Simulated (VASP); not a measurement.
# SnTe: energy along a vibration (SMASS = -2)

SnTe, P4mm (no. 99), 2 atoms in the cell. PBE, energy along a line of displacements; PAW potentials Te, Sn (PBE set).

Mode: optical mode at Gamma along x; Step along the mode (Å): 0.01.

## Input

INCAR:
```
SYSTEM = SnTe
GGA = PE ; PREC = Accurate
ENCUT = 200 ; EDIFF = 1E-5
ALGO = Normal ; LREAL = .FALSE.
LASPH = .TRUE. ; ISMEAR = 0
SIGMA = 0.03 ; ISYM = 0
LWAVE = .FALSE. ; LCHARG = .FALSE.
IBRION = 0 ; SMASS = -2
POTIM = 1 ; NSW = 9
NELMIN = 4 ; KPAR = 2
```

KPOINTS:
```
Automatic mesh
0
Gamma
  6 6 6
  0 0 0
```

POSCAR:
```
SnTe
1.0
    3.9047000000      0.0000000000      0.0000000000
    0.0000000000      3.9047000000      0.0000000000
    0.0000000000      0.0000000000      3.9047000000
Te Sn
1 1
Direct
    0.4950628357      0.5000000000      0.5000000000
    0.0053069005      0.0000000000      0.0000000000

    0.0048195364   0.0000000000   0.0000000000
   -0.0051804636   0.0000000000   0.0000000000
```

Commands:
```
cat potpaw_PBE.64/Te/POTCAR potpaw_PBE.64/Sn/POTCAR > POTCAR
mpirun -np 2 vasp_std > vasp.out
```

## Result

- Harmonic frequency (THz, negative if unstable): -2.28
- Force constant (eV/Å²): -1.31
- Cubic term (eV/Å³): 0.0
- Quartic term (eV/Å⁴): -11

Energy along the mode:

| Displacement (Å) | Energy (meV) |
|---|---|
| -0.040 | 0.000 |
| -0.030 | 0.476 |
| -0.020 | 0.810 |
| -0.010 | 1.008 |
| 0.000 | 1.073 |
| 0.010 | 1.008 |
| 0.020 | 0.810 |
| 0.030 | 0.476 |
| 0.040 | 0.000 |

OSZICAR:
```
N       E                     dE             d eps       ncg     rms          rms(c)
DAV:   1     0.107500655500E+02    0.10750E+02   -0.21721E+03  2032   0.385E+02
DAV:   2    -0.667509119962E+01   -0.17425E+02   -0.16685E+02  3022   0.734E+01
DAV:   3    -0.717069961731E+01   -0.49561E+00   -0.49364E+00  2326   0.139E+01
DAV:   4    -0.717373028798E+01   -0.30307E-02   -0.30294E-02  2484   0.125E+00
DAV:   5    -0.717375410622E+01   -0.23818E-04   -0.23818E-04  2268   0.942E-02    0.450E+00
DAV:   6    -0.708270944885E+01    0.91045E-01   -0.31404E-01  2141   0.213E+00    0.277E+00
DAV:   7    -0.707942565638E+01    0.32838E-02   -0.47225E-02  2318   0.104E+00    0.106E+00
DAV:   8    -0.707927393157E+01    0.15172E-03   -0.35018E-03  2082   0.365E-01    0.592E-02
DAV:   9    -0.707932133054E+01   -0.47399E-04   -0.97571E-05  2304   0.719E-02    0.379E-02
DAV:  10    -0.707933806569E+01   -0.16735E-04   -0.12094E-05  1194   0.282E-02    0.182E-02
DAV:  11    -0.707933702953E+01    0.10362E-05   -0.21106E-06  1043   0.115E-02
      1 T=  2465. E= -.67606497E+01 F= -.70793370E+01 E0= -.70788709E+01  EK= 0.31869E+00 SP= 0.00E+00 SK= 0.00E+00
[... left out ...]
      7 T=  2465. E= -.67598394E+01 F= -.70785267E+01 E0= -.70780159E+01  EK= 0.31869E+00 SP= 0.00E+00 SK= 0.00E+00
      8 T=  2465. E= -.67601735E+01 F= -.70788608E+01 E0= -.70783666E+01  EK= 0.31869E+00 SP= 0.00E+00 SK= 0.00E+00
[... last step whole ...]
       N       E                     dE             d eps       ncg     rms          rms(c)
DAV:   1    -0.707933698951E+01   -0.47616E-03   -0.65049E-03  1045   0.380E-01    0.589E-04
DAV:   2    -0.707933685848E+01    0.13103E-06   -0.37690E-08  1061   0.916E-04    0.252E-04
DAV:   3    -0.707933685372E+01    0.47592E-08   -0.15781E-08  1018   0.682E-04    0.100E-04
DAV:   4    -0.707933685420E+01   -0.47396E-09   -0.15552E-09  1022   0.303E-04
      9 T=  2465. E= -.67606496E+01 F= -.70793369E+01 E0= -.70788706E+01  EK= 0.31869E+00 SP= 0.00E+00 SK= 0.00E+00
```

Limits: NELMIN = 4 forces that many electronic steps, so a loose EDIFF looks better here than it is.

VASP 6.6.1 took 15 s on 2 cores (Intel Xeon Platinum 8488C (Sapphire Rapids)), a shared host.
